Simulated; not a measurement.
Method: DFT PBE, scalar-relativistic, plane waves, PAW. Cutoff 420 eV, Γ-centred meshes of about 0.25 Å⁻¹ or finer for metals and 0.3 Å⁻¹ for insulators (2π included), Gaussian smearing. No spin polarisation.

Temperature and zero-point effects are left out.

Compare these two cells of Si₂P₃, each relaxed at this level.

A.

```xyz
5
Lattice="1.7533 1.0123 7.2873 -1.7533 1.0123 7.2873 0.0000 -2.0245 7.2873" Properties=species:S:1:pos:R:3 pbc="T T T"
Si    0.0000    0.0000    8.8026
Si    0.0000    0.0000   13.0593
P     0.0000    0.0000   17.3132
P     0.0000    0.0000    4.5488
P     0.0000    0.0000    0.0000
```

B.

```xyz
5
Lattice="1.7861 1.0312 7.6163 -1.7861 1.0312 7.6163 0.0000 -2.0624 7.6163" Properties=species:S:1:pos:R:3 pbc="T T T"
Si    0.0000    0.0000   12.0430
Si    0.0000    0.0000   16.1844
P     0.0000    0.0000    9.8050
P     0.0000    0.0000    5.4777
P     0.0000    0.0000   22.5191
```

Problem. Which is lower in energy, and by how much?

Solution. B is lower, by 30 meV/atom. A has the tetradymite type, space group R-3m (No. 166), 15.5 Å³/atom and no gap on its mesh; B has space group R3m (No. 160), 16.8 Å³/atom and no gap. Counting P atoms around Si (those within 1.25 times the shortest such distance or 1.15 times the sum of covalent radii; a slash parts the counts of unlike sites), A has Si 6 and B has Si 4/6. Even the lower one lies +0.04 eV/atom against the reference forms of the elements (uncorrected), so neither is stable at this level. In A, Si has 3 P at 2.37 Å and 3 P at 2.53 Å; around P on a site of symmetry 3m lie 3 Si at 2.37 Å and 3 P at 2.72 Å; around P on a site of symmetry -3m lie 6 Si at 2.53 Å. In B, Si on its first site is surrounded by 4 P at 2.24–2.31 Å; around Si on its second site lie 6 P at 2.40–2.43 Å; P on its first site is surrounded by 1 Si at 2.24 Å and 3 Si at 2.40 Å; 2 more sites not described. Both come from trial cells of a structure search, whose lowest cell (P-3m1, 24.2 Å³/atom) lies 139 meV/atom below the lower of the two.

The k mesh leaves some 4 meV/atom of noise in the energy of each metallic cell. No dispersion correction is applied, so the spacing and binding between layers, chains or molecules are poorly described (R3m), and this can change margins and order among such cells. In R-3m, R3m an odd number of electrons in the primitive cell allows no gap without spin; a larger cell or a magnetic state could open one. Cells relaxed within their symmetry can be saddle points. Some structure types and database cells were kept out of the candidates from the start, so a known form may be missing.

Timing: 3 of the runs behind this (PBE cell relaxation; inputs of 5 to 10 atoms) needed 91 s to 3.3 min of wall time each, on one thread of Intel Xeon at 2.5 GHz (Skylake/Cascade Lake). Launch command: `dft run input.yaml --threads 1 --pin off --max-ram 2560MiB --backend cpu --events-out ev --progress --plain --runs-dir out`. The hosts were shared with other jobs. The program was a development build.
